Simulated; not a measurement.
# Mg3Se4: a bulk modulus from differences

It was reached by relaxing an invented guess, and it needn't be the stable form of this composition.

Method: DFT PBE, scalar-relativistic, plane waves, PAW. The final run on the 7-atom cell used 420 eV, a Γ-centred 12×12×4 mesh, 0.02 eV smearing and no spin polarisation.

```cif
data_structure
_symmetry_space_group_name_H-M 'P 1'
_symmetry_Int_Tables_number 1
_cell_length_a 4.0362
_cell_length_b 4.0362
_cell_length_c 11.2610
_cell_angle_alpha 90.000
_cell_angle_beta 90.000
_cell_angle_gamma 120.000
_cell_volume 158.87
loop_
_atom_site_label
_atom_site_type_symbol
_atom_site_fract_x
_atom_site_fract_y
_atom_site_fract_z
_atom_site_occupancy
Mg1 Mg 0.00000 0.00000 0.00000 1
Mg2 Mg 0.66667 0.33333 0.71830 1
Mg3 Mg 0.33333 0.66667 0.28170 1
Se1 Se 0.33333 0.66667 0.86196 1
Se2 Se 0.66667 0.33333 0.13804 1
Se3 Se 0.00000 0.00000 0.39353 1
Se4 Se 0.00000 0.00000 0.60647 1
```

The cell was set to several volumes, with shape and atoms relaxed at each where symmetry leaves them free. Pressure is positive in compression, and energies count from the lowest row.

| row | V (Å³/atom) | P (GPa) | ΔE (meV/atom) | gap on mesh (eV) |
| --- | --- | --- | --- | --- |
| 1 | 19.972 | 8.88 | 67.7 | 0.92 |
| 2 | 20.653 | 6.11 | 36.0 | 0.87 |
| 3 | 21.334 | ? | ? | ? |
| 4 | 22.015 | 1.73 | 3.6 | 0.77 |
| 5 | 22.696 | 0.00 | 0.0 | 0.72 |
| 6 | 23.377 | -1.48 | 3.2 | 0.67 |
| 7 | 24.057 | -2.75 | 12.3 | 0.62 |
| 8 | 24.965 | -4.17 | 32.0 | 0.55 |

Task: Find B = −V·ΔP/ΔV from rows 4 and 6 and from rows 1 and 2, and from the two its slope B′ and its value B0 at zero pressure.

Result: Rows 4 and 6 give −(22.015 + 23.377)/2 × (-1.48 − (1.73))/(23.377 − 22.015) = 53.5 GPa at a mean pressure of 0.12 GPa. Rows 1 and 2 give −(19.972 + 20.653)/2 × (6.11 − (8.88))/(20.653 − 19.972) = 82.6 GPa at a mean pressure of 7.50 GPa. So B′ = (82.6 − 53.5)/(7.50 − (0.12)) = 3.94 and B0 = 53.5 − 3.94 × (0.12) = 53.0 GPa. A third-order Birch–Murnaghan fit to all the energies gives B0 = 53.3 GPa and B′ = 4.1.

Task: Estimate the pressure and energy of row 3.

Result: From row 5, V0 = 22.696 × (1 + (0.00)/53.0) = 22.696 Å³/atom. Murnaghan's form P = (B0/B′)·[(V0/V)^B′ − 1] gives (53.0/3.94) × [(22.696/21.334)^3.94 − 1] = 3.71 GPa; the computed pressure is 3.75 GPa, so the estimate is off by -0.04 GPa. The work of compression from row 4, with the mean of the two pressures, gives ΔE = 3.6 + (3.71 + 1.73)/2 × (22.015 − 21.334)/160.2 × 1000 = 15.2 meV/atom (1 eV/Å³ = 160.2 GPa); the computed value is 15.1 meV/atom.

Task: Fit the gap against pressure through the other rows and estimate it at the computed pressure of row 3.

Result: Over the 7 rows the mean pressure is 1.1886 GPa and the mean gap is 0.731 eV. The sums of products of deviations are S_xx = 136.4 and S_xy = 3.742, so the slope is 3.742/136.4 = 0.02743 (r = 0.99, rms misfit 0.02 eV). At 3.75 GPa the line gives 0.731 + (0.02743) × (3.75 − 1.1886) = 0.80 eV. The computed value is 0.82 eV, so the line is off by -0.02 eV, less than the largest miss among the fitted rows (0.03 eV).

Kohn–Sham gaps at this level usually fall short of measured ones. All volumes keep the k mesh of the relaxed cell. A later test with randomly moved atoms came back to the same energy, though modes that don't fit the test's cell weren't probed.

Wall time of the runs with 7 atoms in the input, where recorded: PBE cell relaxation (2 runs), 22 s to 2.2 min each; PBE fixed-volume relaxation (7 runs), 2 to 3.1 min each. They ran on one thread of Arm Neoverse V2. Launch command: `dft run input.yaml --threads 1 --pin off --max-ram 2560MiB --backend cpu --events-out ev --progress --plain --runs-dir out`. Each time covers all that its run computed. The hosts were shared, so the times are rough. The program was a development build.
